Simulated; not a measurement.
**Relaxing lutetium (diamond)**

The calculation used an electronic-structure code, DFT, RPBE, plane waves (420 eV) with PAW, scalar-relativistic. (PAW data from PBE, frozen cores regenerated.)

k-point mesh 8×8×8, Fermi-Dirac smearing 0.1 eV, no spin polarisation. Cell and atoms relax.

Starting structure:

```
Lu
1.0
     0.00000    3.41482    3.41482
     3.41482    0.00000    3.41482
     3.41482    3.41482    0.00000
Lu
2
Direct
  0.12500 0.12500 0.12500
  0.87500 0.87500 0.87500
```

Q: The pressure at the start is 4.3 GPa. By how much does the volume change?

A: From 39.82 to 54.27 Å³ per atom, 36.3 %. The final cell has a = 7.572 Å.

Q: How much energy does the relaxation gain?

A: 178.0 meV per atom.

Path of the relaxation (the plane waves are chosen anew near the end, which can shift the energy a little):

```csv
step,E − E(final) (meV/atom),V (Å³/atom),P (GPa),max force (eV/Å)
0,178.01,39.820,4.28,0.000
1,56.04,45.932,2.22,0.000
2,5.49,52.640,0.33,0.000
3,4.23,54.028,0.01,0.000
4,0.04,54.028,0.05,0.000
5,0.03,54.266,0.00,0.000
6,0.00,54.266,0.00,0.000
```

Cost: the RPBE relaxation behind this (2 atoms in its input) needed 24 s (wall time) on 2 threads (processor not recorded). The program was a development build.
